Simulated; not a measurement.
# H started on an O site next to a Si vacancy in α-quartz SiO2, 71 atoms, charge 0

All numbers come from an electronic-structure code (PAW, plane waves, no spin–orbit coupling) at the single k point (¼, ¼, ¼) without its symmetry partners. The atoms were relaxed with PBEsol in a fixed cell; other functionals are single points on those atoms unless said otherwise. The valence top and gap of the host come from its small cell on a dense mesh, with the band extrema sought between the mesh points, lined up by the mean potential, PBEsol gap 5.72 eV, HSE06 gap 7.67 eV.

Cell: a = 9.902 Å, b = 9.902 Å, c = 10.886 Å, α = 90.00°, β = 90.00°, γ = 120.00°.

Nearest atoms after relaxation, from the placed atom (for vacancies from the middle of the vacant sites): Si at 1.47 Å, O at 2.47 Å, O at 2.53 Å, O at 2.53 Å, O at 2.55 Å, O at 2.58 Å, O at 3.09 Å, O at 3.26 Å.

Chemical potentials μ are those of reference phases of the elements at zero temperature by the same functional (the usual solids, diamond for C, grey Sn, and the molecules H2, N2, O2, F2, Cl2, Br2 and S8).

| functional | E(defect) − E(host) − Σ nμ + q·E_VBM (eV) | monopole (eV) | alignment (eV) | formation energy at E_F = VBM (eV) | moment (μB) | wall time, shared host |
| --- | --- | --- | --- | --- | --- | --- |
| PBEsol | 16.67 | 0.00 | 0.00 | 16.67 | 3.0 | 36 s on NVIDIA H100 (relaxation) |

Question: Estimate the formation energy and moment that HSE06 gives on these atoms.

Answer: 17.39 eV at E_F = VBM, moment 3.0 μB.

HSE06 one-electron levels near the gap (the ten most localised at most), from the host's valence top:

| level (eV) | spin | filling | atoms sharing it | element of the atom with most weight |
| --- | --- | --- | --- | --- |
| -0.26 | down | 1.00 | 29.1 | spread |
| -0.11 | down | 1.00 | 28.0 | spread |
| -0.11 | up | 1.00 | 30.8 | spread |
| -0.07 | down | 1.00 | 20.4 | H |
| 0.07 | up | 1.00 | 11.4 | H |
| 0.31 | down | 1.00 | 3.2 | O |
| 0.42 | down | 1.00 | 2.8 | O |
| 3.06 | down | 0.00 | 1.8 | O |
| 3.91 | down | 0.00 | 2.1 | O |
| 4.14 | down | 0.00 | 2.5 | O |

PBEsol tends to spread a hole over several anions where a hybrid would trap it on one, and single points on PBEsol atoms lack that distortion.

All elements are taken at their own reference at once; growth conditions shift these energies, within the limits that competing phases set.

One k point and a cell of this size can leave errors of several tenths of an eV in such numbers.
